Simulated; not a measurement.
These are results of DFT PBE, scalar-relativistic, plane waves, PAW, not measurements. Settings: cutoff 420 eV, Γ-centred meshes spaced at most about 0.3 Å⁻¹, and about 0.25 Å⁻¹ or finer for metals (2π included), Gaussian smearing. Collinear spin in cells that started with moments and kept them past the coarse steps, no spin elsewhere.

All energies are static (0 K, no zero-point motion).

Two relaxed structures of Si4C:

1. (site moments C 1.3 μB)

```cif
data_structure
_symmetry_space_group_name_H-M 'I4/mmm'
_symmetry_Int_Tables_number 139
_cell_length_a 4.2938
_cell_length_b 4.2938
_cell_length_c 8.9721
_cell_angle_alpha 90.000
_cell_angle_beta 90.000
_cell_angle_gamma 90.000
_cell_volume 165.42
loop_
_atom_site_label
_atom_site_type_symbol
_atom_site_symmetry_multiplicity
_atom_site_Wyckoff_symbol
_atom_site_fract_x
_atom_site_fract_y
_atom_site_fract_z
_atom_site_occupancy
Si1 Si 4 d 0.00000 0.50000 0.25000 1
Si2 Si 4 e 0.50000 0.50000 0.12655 1
C1 C 2 a 0.00000 0.00000 0.00000 1
```

2. (no spin)

```cif
data_structure
_symmetry_space_group_name_H-M 'I4/mmm'
_symmetry_Int_Tables_number 139
_cell_length_a 4.4101
_cell_length_b 4.4101
_cell_length_c 6.4353
_cell_angle_alpha 90.000
_cell_angle_beta 90.000
_cell_angle_gamma 90.000
_cell_volume 125.16
loop_
_atom_site_label
_atom_site_type_symbol
_atom_site_symmetry_multiplicity
_atom_site_Wyckoff_symbol
_atom_site_fract_x
_atom_site_fract_y
_atom_site_fract_z
_atom_site_occupancy
Si1 Si 4 c 0.00000 0.50000 0.00000 1
Si2 Si 4 e 0.00000 0.00000 0.29231 1
C1 C 2 a 0.00000 0.00000 0.00000 1
```

Question: Which would you expect to be lower, and how large is the difference?

Answer: Cell 2 is lower, by 0.82 eV/atom. Cell 1 has space group I4/mmm (No. 139), 16.5 Å³/atom and no gap on its mesh; cell 2 has space group I4/mmm (No. 139), 12.5 Å³/atom and no gap. Counting Si atoms around C (those within 1.25 times the shortest such distance or 1.15 times the sum of covalent radii; a plus sign parts nearer from farther groups; the shortest distance is added where it is long for a bond), cell 1 has C 18 from 3.1 Å and cell 2 has C 2+4. Cell 1 holds Si–Si bonds in all directions (shortest 2.27 Å); in cell 2 the shortest Si–Si distance is 2.58 Å, near bonding range too. Their magnetic states differ too. The denser one is the lower, and pressure would at first widen the difference. Even the lower one lies +0.65 eV/atom against the reference forms of the elements (uncorrected), so neither is stable at this level. In cell 1, around Si on a site of symmetry -4m2 lie 4 Si at 2.42 Å, 4 Si at 3.04 Å and 4 C at 3.10 Å; around Si on a site of symmetry 4mm lie 1 Si at 2.27 Å, 4 Si at 2.42 Å and 5 C at 3.24–3.35 Å; C is surrounded by 18 Si at 3.10–3.35 Å (long contacts). In cell 2, Si on a site of symmetry mmm has 2 C at 2.21 Å; around Si on a site of symmetry 4mm lies 1 C at 1.88 Å; C is surrounded by 2 Si at 1.88 Å and 4 Si at 2.21 Å. Both come from invented guesses.

The magnetic state reached may not be the lowest. Cells relaxed within their symmetry can be saddle points. Some types were kept out of the candidates beforehand, so the set may lack a known form.

Cost: of two of the runs behind this (PBE cell relaxation; inputs of 5 atoms), the shorter took 68 s of wall time and the longer 14 min, on one thread of AMD EPYC (Zen 3). Launch command: `dft run input.yaml --threads 1 --pin off --max-ram 2560MiB --backend cpu --events-out ev --progress --plain --runs-dir out`. The hosts were shared, so the times are rough. The program was a development build.
